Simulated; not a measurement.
Runs of the program on NiF2. It takes space group P-3m1 (No. 164, trigonal). The conventional cell has a = 2.880 Å, b = 2.880 Å, c = 4.646 Å, α = 90.00°, β = 90.00°, γ = 120.00°. Ni (site symmetry -3m) has 6 F at 2.03 Å as nearest neighbours. Around F (site symmetry 3m) lie 3 Ni at 2.03 Å. The cell comes from a database or a generator and needn't be the stable form of this composition.

| level | spin | U | gap on the mesh (eV) | pressure (GPa) | moment (μB) | largest force (eV/Å) |
| --- | --- | --- | --- | --- | --- | --- |
| PBEsol+U | collinear, random start | Ni d U = 4 eV | 3.90 | -0.3 | 2.00 | 1.12 |
| LDA+U | collinear, random start | Ni d U = 8 eV | (a) | -5.1 | 2.00 | 1.41 |
| LDA+U | collinear, random start | Ni d U = 7 eV | 4.77 | -5.6 | 2.00 | (b) |
| PBEsol+U | non-collinear, random start, SOC | Ni d U = 4 eV | 3.90 | -0.3 | - | 1.12 |

Alike in all rows: task single point; potentials or basis built-in PAW; cell as given; k mesh 7 × 7 × 4; cutoff (eV) 420; smearing gaussian 0.05 eV.

Q: Estimate the missing entries.

A: (a) 4.93; (b) 1.42.

Caveats: the magnetic or orbital state may not be the lowest; odd divisions of the mesh miss points on the zone boundary, where band edges often lie, so the gap on the mesh can be too wide; the PAW data sets come from PBE, with cores solved anew for the run's functional, which leaves a small shift of forces and pressure; forces of over 1 eV/Å show positions far from the minimum, so gaps and moduli don't describe the material at rest; a cell with one magnetic atom can't hold antiferromagnetic order, which such compounds often take (some runs); moments are unreliable in this version under spin-orbit coupling with a hybrid or U, so they aren't listed (some runs).

A k mesh can miss the band edges.

Not every run made on this cell is shown here.

Wall-clock times with 3 atoms in the input: PBEsol+U single point, 2 s; LDA+U single point (2 runs), 3.2 s each; PBEsol+U single point with spin-orbit coupling, 22 s. They ran on 2 threads of Intel Xeon Platinum 8488C (Sapphire Rapids). Launch command: `dft run input.yaml --threads 2 --pin off --max-ram 5632MiB --backend cpu --events-out ev --progress --plain --runs-dir out`. This isn't a like-for-like benchmark. The hosts were shared, and the program was a development build.
